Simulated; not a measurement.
**What a trial cell of TlMo3 relaxes into**

Computed with DFT PBE, scalar-relativistic, plane waves, PAW. Cutoff 420 eV, Γ-centred k mesh, Gaussian smearing, no spin polarisation in the final step.

The start puts TlMo3 on the Cu3Au (L1_2) structure type (Pm-3m, No. 221), with Tl in place of Au, Mo in place of Cu, at a guessed volume.

```yaml
crystal:
  lattice:
    - [4.15263, 0.00000, 0.00000]
    - [0.00000, 4.15263, 0.00000]
    - [0.00000, 0.00000, 4.15263]
  atoms:
    - { symbol: Tl, position: [0.00000, 0.00000, 0.00000] }
    - { symbol: Mo, position: [0.00000, 0.50000, 0.50000] }
    - { symbol: Mo, position: [0.50000, 0.00000, 0.50000] }
    - { symbol: Mo, position: [0.50000, 0.50000, 0.00000] }
```

Steps on the 4×4×4 mesh (4 atoms). 5 of 5 steps are shown, and the free energy counts from the last. Trial steps that were taken back and renewals of the plane-wave basis can be among the rows.

| step | ΔF (meV/atom) | V (Å³/atom) | P (GPa) |
| --- | --- | --- | --- |
| 1 | 23.8 | 17.90 | -8.65 |
| 2 | 119.7 | 15.41 | 25.72 |
| 3 | 0.5 | 17.20 | -1.64 |
| 4 | -0.3 | 17.06 | -0.06 |
| 5 | 0.0 | 17.06 | -0.05 |

A final relaxation ran on a 12×12×12 mesh. The relaxed crystal, Pm-3m (No. 221):

```cif
data_structure
_symmetry_space_group_name_H-M 'Pm-3m'
_symmetry_Int_Tables_number 221
_cell_length_a 4.0875
_cell_length_b 4.0875
_cell_length_c 4.0875
_cell_angle_alpha 90.000
_cell_angle_beta 90.000
_cell_angle_gamma 90.000
_cell_volume 68.29
loop_
_atom_site_label
_atom_site_type_symbol
_atom_site_symmetry_multiplicity
_atom_site_Wyckoff_symbol
_atom_site_fract_x
_atom_site_fract_y
_atom_site_fract_z
_atom_site_occupancy
Tl1 Tl 1 a 0.00000 0.00000 0.00000 1
Mo1 Mo 3 c 0.00000 0.50000 0.50000 1
```

| Quantity | Value |
| --- | --- |
| Volume per atom | 17.07 Å³ |
| Density | 11.97 g/cm³ |
| Energy over the elements | 0.60 eV/atom |
| Gap on the 12×12×12 mesh | 0 eV (a metal) |

The zero of energy is the elements' standard structures at the same level; no fitted shifts are applied.

The final run used a 12×12×12 mesh on its 4-atom cell and 0.10 eV smearing. For metals, differences of a few meV/atom aren't resolved. Spin–orbit coupling is left out.

A later test with randomly moved atoms came back to it.

Cost: 5 runs of about 3.6 core-minutes in all, on Intel Xeon 6975P-C (Granite Rapids) (shared hosts).